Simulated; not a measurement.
Migration: Au started in the widest void in diamond, 65 atoms, charge +1

Computed with DFT, PBEsol, PAW, plane waves.

Command:

```sh
dft run in.yaml --threads 8 --pin off --max-ram 118750MiB --runs-dir r --events-out ev --progress --plain --backend cuda --devices 0,
```

The input less its lattice and atoms:

```yaml
crystal:
  symmetry: { detect: false }
kpoints:
  mp_grid: { grid: [1, 1, 1], shift: [0.25, 0.25, 0.25] }
hamiltonian:
  xc: pbesol
total_charge: 1
scf:
  occupations: { method: fermi_dirac, width: 0.01 }
neb:
  images: 5
  f_tol: 0.06
  max_iterations: 90
  relax_end_points: true
```

First end, relaxed:

```xyz
65
Lattice="7.1076 0.0000 0.0000 0.0000 7.1076 0.0000 0.0000 0.0000 7.1076" Properties=species:S:1:pos:R:3 pbc="T T T"
C     0.0107    0.0050    0.0090
C     0.0081    7.0817    3.5672
C     7.0874    3.5632    0.0066
C     7.0320    3.6345    3.6217
C     3.5689    0.0025    7.0858
C     3.6233    7.0265    3.6382
C     3.6400    3.6174    7.0305
C     3.5677    3.5619    3.5661
C     0.8943    0.8887    0.8927
C     0.8387    0.8157    4.5357
C     0.8215    4.5315    0.8371
C     0.8929    4.4763    4.4521
C     4.5372    0.8329    0.8203
C     4.4536    0.8872    4.4802
C     4.4819    4.4479    0.8914
C     4.4511    4.4455    4.4496
C     1.7369    1.8338    7.0113
C     1.4853    1.8978    3.9161
C     1.7816    5.3734    7.0564
C     1.7936    5.3442    3.5465
C     5.3526    1.7774    7.0998
C     5.3705    1.7603    3.6226
C     5.3522    5.3382    0.0051
C     5.3483    5.3150    3.5621
C     2.5585    2.9699    0.5431
C     2.6223    2.7192    4.5552
C     2.6958    6.1933    0.8361
C     2.6789    6.2111    4.4664
C     6.2194    2.6626    0.9120
C     6.1903    2.6747    4.5099
C     6.2487    6.2154    0.8966
C     6.2254    6.2115    4.4535
C     1.8396    7.0075    1.7352
C     1.7830    7.0956    5.3510
C     1.9035    3.9116    1.4835
C     1.7659    3.6186    5.3691
C     5.3788    7.0524    1.7798
C     5.3439    0.0011    5.3506
C     5.3499    3.5427    1.7920
C     5.3206    3.5580    5.3468
C     2.9758    0.5394    2.5567
C     2.6683    0.9078    6.2178
C     2.7250    4.5510    2.6206
C     2.6804    4.5058    6.1890
C     6.1988    0.8319    2.6942
C     6.2210    0.8925    6.2472
C     6.2167    4.4626    2.6774
C     6.2172    4.4493    6.2239
C     7.0128    1.7311    1.8379
C     7.0579    1.7760    5.3775
C     7.1012    5.3470    1.7814
C     0.0068    5.3465    5.3423
C     3.9167    1.4805    1.9016
C     3.5483    1.7879    5.3484
C     3.6242    5.3650    1.7644
C     3.5637    5.3427    5.3190
C     0.5442    2.5525    2.9749
C     0.8376    2.6901    6.1974
C     0.9136    6.2138    2.6666
C     0.8981    6.2431    6.2195
C     4.5565    2.6166    2.7234
C     4.4681    2.6731    6.2152
C     4.5112    6.1850    2.6789
C     4.4550    6.2199    6.2156
Au    2.2305    2.2261    2.2301
```

The last end differs by the jump below and was relaxed too.

Atom 65 (Au) jumps. The converged band:

| image | path length (Å) | energy (eV) | x of the mover (Å) | y (Å) | z (Å) |
| --- | --- | --- | --- | --- | --- |
| 0 | 0.00 | 0.000 | 2.231 | 2.226 | 2.230 |
| 1 | 0.41 | 0.430 | 2.411 | 2.179 | 2.271 |
| 2 | 0.83 | 1.373 | 2.608 | 2.250 | 2.350 |
| 3 | 1.24 | 1.947 | 2.837 | 2.391 | 2.446 |
| 4 | 1.70 | 1.700 | 3.029 | 2.658 | 2.376 |
| 5 | 2.16 | 0.510 | 3.135 | 2.888 | 2.283 |
| 6 | 2.62 | -0.086 | 3.130 | 3.104 | 2.215 |

Highest image (3):

```
C Au
1.0
     7.10761    0.00000    0.00000
     0.00000    7.10761    0.00000
     0.00000    0.00000    7.10761
C Au
64 1
Direct
  0.00228 0.00332 0.99997
  0.00483 0.00018 0.50008
  0.99500 0.50326 0.99721
  0.99123 0.50879 0.50349
  0.50169 0.99624 0.99088
  0.50893 0.98745 0.50774
  0.49803 0.50750 0.99374
  0.47930 0.52652 0.52932
  0.13058 0.12806 0.12625
  0.12170 0.12717 0.63014
  0.11313 0.63943 0.11792
  0.12046 0.63248 0.62826
  0.64363 0.10869 0.09418
  0.62606 0.12643 0.62617
  0.62430 0.62181 0.12627
  0.62523 0.62986 0.62897
  0.24496 0.25484 0.99398
  0.22119 0.27655 0.53595
  0.24859 0.75661 0.99627
  0.24437 0.75951 0.50315
  0.75544 0.25069 0.99043
  0.76349 0.24453 0.50789
  0.74873 0.74979 0.00013
  0.75186 0.74672 0.50034
  0.34965 0.40381 0.09076
  0.36026 0.39273 0.65172
  0.37734 0.87157 0.11842
  0.37502 0.87802 0.62869
  0.87893 0.37512 0.11955
  0.87394 0.37788 0.62911
  0.87881 0.87419 0.12322
  0.87572 0.87692 0.62397
  0.25767 0.99246 0.24409
  0.25021 0.00464 0.75022
  0.22808 0.52637 0.23578
  0.24029 0.51279 0.76384
  0.76187 0.99029 0.25051
  0.75100 0.00106 0.74941
  0.75687 0.49433 0.24522
  0.74699 0.50173 0.75024
  0.41745 0.07444 0.35162
  0.37511 0.12844 0.87388
  0.36828 0.64473 0.38031
  0.37288 0.63569 0.87506
  0.88498 0.11956 0.37771
  0.87800 0.12747 0.87208
  0.87301 0.62657 0.37509
  0.87155 0.62730 0.87411
  0.00157 0.24985 0.25072
  0.99681 0.25290 0.75200
  0.99693 0.75470 0.24951
  0.99702 0.75509 0.75111
  0.57875 0.17653 0.25708
  0.49683 0.25519 0.75160
  0.50224 0.74939 0.25034
  0.49941 0.75468 0.75101
  0.10421 0.38585 0.38108
  0.11692 0.37990 0.87534
  0.12658 0.87881 0.37484
  0.12551 0.88099 0.87395
  0.67004 0.33989 0.35610
  0.62395 0.37764 0.87368
  0.63373 0.86634 0.37769
  0.62536 0.87419 0.87163
  0.39916 0.33636 0.34407
```

(1) What are the barriers forward and back?

Time: 32 s of wall time on one NVIDIA GB300 with 8 processor threads, on a host shared with other runs; peak host memory 2 GiB.

Results:

(1) 1.947 eV forward and 2.033 eV back, at the single k point (¼, ¼, ¼) without its symmetry partners and without charge corrections. The two differ because the ends are different sites or relaxed into different distortions; from the lower end the barrier is the larger one. The one k point singles out an axis, so the ends can be distorted along it and jumps that symmetry makes equal can differ. The highest image climbed; that it is a first-order saddle isn't proved.

The gold doesn't stay in the wide tetrahedral void: the relaxed first end has it at the centre of a puckered six-membered carbon ring, and the last end puts it near another such centre. These sites are equivalent in perfect diamond, so the -0.086 eV between the ends probably reflects different relaxation or sampling rather than two kinds of site. The usual picture of an interstitial resting in the void and squeezing through the ring is thus reversed, with the highest image lying near the void but off its centre.

The coordinates suggest why. At the first end, three alternate C–C bonds of the ring are open and the other three are shortened, so gold has inserted into the network and binds to carbon instead of merely filling space. At the highest image, one old ring bond has largely closed again while a bond of the next ring has opened. The 1.947 eV forward barrier therefore probably reflects bond exchange and strain in a stiff covalent lattice. Vacancy-assisted motion of gold could have quite a different barrier.
